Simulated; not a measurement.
**4 guesses for ZnCd2S3 and where they end**

All numbers below come from an electronic-structure code, DFT PBE, scalar-relativistic, plane waves, PAW. Settings: cutoff 420 eV, Γ-centred meshes spaced at most about 0.3 Å⁻¹, and about 0.25 Å⁻¹ or finer for metals (2π included), Gaussian smearing. No spin polarisation in the final relaxations.

Each guess was relaxed in cell and atoms at zero pressure, within the symmetry of its start. These are static total energies at zero pressure. Coordination counts S atoms around Cd and Zn (those within 1.25 times the shortest such distance or 1.15 times the sum of covalent radii, 1.27 where that leaves under three; a plus sign parts nearer from farther groups; the shortest distance is added where it exceeds 1.18 times the sum of covalent radii).

| guess | made from | start group | V start (Å³/atom) | end group | V end (Å³/atom) | coordination at the end | gap on mesh (eV) | E over the lowest end (meV/atom) |
| --- | --- | --- | --- | --- | --- | --- | --- | --- |
| 1 | random cell | P4/mmm | 23.6 | P4/mmm | 23.5 | Zn 4, Cd 2 from 3.1 Å | 0 | 260 |
| 2 | CeGa2Ni3 type | Cmmm | 20.2 | Cmmm | 23.8 | Zn 10 from 3.7 Å, Cd 4+2 | 0 | 404 |
| 3 | random cell | P4mm | 24.5 | P4mm | 25.4 | Zn 5, Cd 1+2 | 0 | 0 |
| 4 | ZrCo3B2 type | P6/mmm | 21.8 | ? | ? | ? | ? | ? |

Guess 4 as it starts:

Space group P6/mmm (No. 191). a = 6.222 Å, b = 6.222 Å, c = 3.893 Å, α = 90.00°, β = 90.00°, γ = 120.00°
```csv
atom,site,symmetry,x,y,z
Zn,1a,6/mmm,0.0000,0.0000,0.0000
Cd,2c,-6m2,0.3333,0.6667,0.0000
S,3g,mmm,0.5000,0.0000,0.5000
```

Task: Fill in the missing row: what does this guess relax into, and where does it rank?

Result: It ends in space group P6/mmm (No. 191), with a = 7.727 Å, c = 3.017 Å, 26.0 Å³/atom and no gap. It lies 0.32 eV/atom over the lowest end, above guess 1 and below guess 2. Counting S atoms around Cd and Zn, this end has Zn 12 from 4.1 Å, Cd 6 and the lowest (guess 3) has Zn 5, Cd 1+2.

```
CELL_PARAMETERS angstrom
7.72742 0.00000 0.00000
-3.86371 6.69214 0.00000
0.00000 0.00000 3.01650
ATOMIC_POSITIONS crystal
Zn 0.00000 0.00000 0.00000
Cd 0.33333 0.66667 0.00000
Cd 0.66667 0.33333 0.00000
S 0.50000 0.00000 0.50000
S 0.50000 0.50000 0.50000
S 0.00000 0.50000 0.50000
```

Formation energies are uncorrected and refer to the elements' standard structures at the same level.

Task: Is the lowest end bound against the elements?

Result: Yes: its formation energy is −0.14 eV/atom. It lies below the elements, which doesn't yet make it stable against other compounds or structures.

The reference form of S is held partly by dispersion forces, which this level lacks. Cells relaxed within their symmetry can be saddle points. A lower structure may well exist outside this small set. Some candidate types were left out of the draw beforehand, so a known form may be missing.

Timing: 4 of the runs behind this (PBE cell relaxation; inputs of 6 atoms) needed 2.8 to 8.6 min of wall time each, on one thread of Intel Xeon at 2.5 GHz (Skylake/Cascade Lake). Launch command: `dft run input.yaml --threads 1 --pin off --max-ram 2560MiB --backend cpu --events-out ev --progress --plain --runs-dir out`. The hosts were shared, so the times are rough. The program was a development build.
